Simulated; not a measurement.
Cu Kα1 powder pattern (kinematic, no thermal factors).
```csv
2θ (°),relative intensity
19.08,42
28.79,4
31.34,47
32.82,68
36.95,23
38.71,12
43.07,100
48.95,2
50.62,9
55.79,31
56.73,3
59.28,9
59.51,13
59.62,8
63.98,2
65.39,6
66.26,9
68.81,4
68.91,9
69.97,13
72.97,21
77.35,3
78.66,3
79.55,9
85.81,3
86.10,18
```

The pattern is computed from a structure relaxed with DFT PBE, scalar-relativistic, plane waves, PAW. Collinear spin, ending at 7.4 μB a primitive cell. Its elements are As, Gd, Os.

Give the structure.

GdAs₂Os.
Space group P-6m2 (No. 187). a = 3.293 Å, b = 3.293 Å, c = 9.297 Å, α = 90.00°, β = 90.00°, γ = 120.00°
```tsv
atom	site	symmetry	x	y	z
Gd	1e	-6m2	0.6667	0.3333	0.0000
As	2i	3m.	0.6667	0.3333	0.6795
Os	1b	-6m2	0.0000	0.0000	0.5000
```

A pattern alone doesn't exclude other cells with like lines; this is the one computed.

The structure comes from a generated guess; another structure or a mixture of phases may lie lower. The 4f shell has no Hubbard U here.

Of two of the runs behind this (inputs of 4 atoms), the shorter needed 2.7 min of wall time and the longer 7.5 min, on one thread of AMD EPYC 9R14 (Zen 4). For example: PBE cell relaxation, 7.5 min. The hosts were shared, so the times are rough. The program was a development build.
